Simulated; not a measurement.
Space group P-3m1 (No. 164). a = 4.044 Å, b = 4.044 Å, c = 5.677 Å, α = 90.00°, β = 90.00°, γ = 120.00°
| atom | site | symmetry | x | y | z |
| --- | --- | --- | --- | --- | --- |
| In | 2d | 3m. | 0.3333 | 0.6667 | 0.2935 |
| S | 1a | -3m. | 0.0000 | 0.0000 | 0.0000 |

Equation of state of this In$_{2}$S structure (not necessarily the ground state), with shape and atoms relaxed at each volume where symmetry leaves them free. It has no gap at any of these volumes. Theory: DFT PBE, scalar-relativistic, plane waves, PAW.

Plane waves to 420 eV, a k mesh through Γ of 12×12×6 on the computed 3-atom cell and Gaussian smearing (0.10 eV); no spin polarisation.

```csv
V (Å³/atom),E − E(largest V) (meV/atom),P (GPa)
23.585,24.49,4.55
24.389,5.98,2.92
25.193,-5.24,1.71
25.997,-11.33,0.79
26.801,-13.34,0.01
27.605,-11.76,-0.58
28.409,-7.73,-1.00
29.481,0.00,-1.34
```

Fit a third-order Birch–Murnaghan equation, E = E0 + (9V0B0/16)·[(x − 1)³B0' + (x − 1)²(6 − 4x)] with x = (V0/V)^(2/3), to E(V).

V0 = 26.81 Å³/atom, B0 = 21 GPa, B0' = 8.0.

The cell was found from a structure generator's guess, not taken from experiment.

Run times: of two of the runs behind this (PBE cell relaxation; inputs of 3 atoms), the shorter needed 9.6 s of wall time and the longer 57 s, on one thread of Intel Xeon Platinum 8259CL (Skylake/Cascade Lake). The hosts were shared, so the times are rough. The program was a development build.
